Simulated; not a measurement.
AgTlS2, ordered on the wurtzite lattice (P3m1) with 4 atoms a cell was relaxed with 5 functionals in a plane-wave code, cell and atoms free, the symmetry of the start kept (meshes: PBE 6×6×4, r2SCAN 6×6×4, PBEsol 6×6×4, LDA 6×6×4, HSE06 6×6×2). (Calculated; spin-unpolarised; the phase may be known or hypothetical.)

The PBEsol result:
```yaml
crystal:
  lattice:
    - [4.14796, 0.00000, 0.00000]
    - [-2.07398, 3.59224, 0.00000]
    - [0.00000, 0.00000, 6.72230]
  atoms:
    - { symbol: Ag, position: [0.33333, 0.66667, 0.97578] }
    - { symbol: Tl, position: [0.66667, 0.33333, 0.52313] }
    - { symbol: S, position: [0.33333, 0.66667, 0.35690] }
    - { symbol: S, position: [0.66667, 0.33333, 0.89418] }
```

Space group P3m1 (No. 156), trigonal; conventional cell a = 4.148 Å, c = 6.722 Å, 25.04 Å³ an atom. Around Ag lie 4 S at 2.46–2.56 Å; around Tl lie 4 S at 2.49–2.64 Å; around S lie 1 Ag at 2.56 Å and 3 Tl at 2.64 Å; around S lie 3 Ag at 2.46 Å and 1 Tl at 2.49 Å.

(1) How does the cell change with r2SCAN?

(2) What lattice does PBE give?

(3) Held at the r2SCAN cell, what mean stress do LDA and PBE find, and does its sign point to their own minimum?

The cell is metallic with PBE, r2SCAN, PBEsol, LDA, and these meshes limit the relaxed cells of a metal. A gap that a hybrid shows on its coarser mesh alone may close between the points.

Results:

(1) a = 4.193 Å, c = 6.810 Å; the volume differs by +3.5 % from PBEsol's. Around Ag lie 4 S at 2.49–2.63 Å; around Tl lie 4 S at 2.49–2.66 Å; around S lie 1 Ag at 2.63 Å and 3 Tl at 2.66 Å (further sites aren't listed).

(2) a = 4.235 Å, c = 6.870 Å; the volume differs by +6.5 % from PBEsol's. Around Ag lie 4 S at 2.51–2.64 Å; around Tl lie 4 S at 2.53–2.69 Å; around S lie 1 Ag at 2.64 Å and 3 Tl at 2.69 Å (further sites aren't listed).

(3) Yes. LDA -3.53 GPa, and its relaxed volume is -6.8 % from r2SCAN's; PBE +1.54 GPa, and its relaxed volume is +2.9 % from r2SCAN's. Compression counts positive, so a positive stress asks for a larger cell.

Spin-orbit coupling is left out; in compounds of Pb, Bi, Tl or Hg it can lower a gap by up to about 1 eV, split its edges or invert the bands.

Wall times with 4 atoms in the input: LDA single point, 22 s; PBE band structure, 27 s; PBEsol relaxation, 28 s; LDA relaxation, 33 s; PBE relaxation, 39 s; r2SCAN relaxation, 90 s; HSE06 relaxation, 12 min. They ran on 2 threads of Arm Neoverse N1. Launch command: `dft run input.yaml --threads 2 --pin off --max-ram 2211MiB --backend cpu --events-out ev --progress --plain --runs-dir out`. This isn't a like-for-like benchmark. The hosts were shared, and the program was a development build.
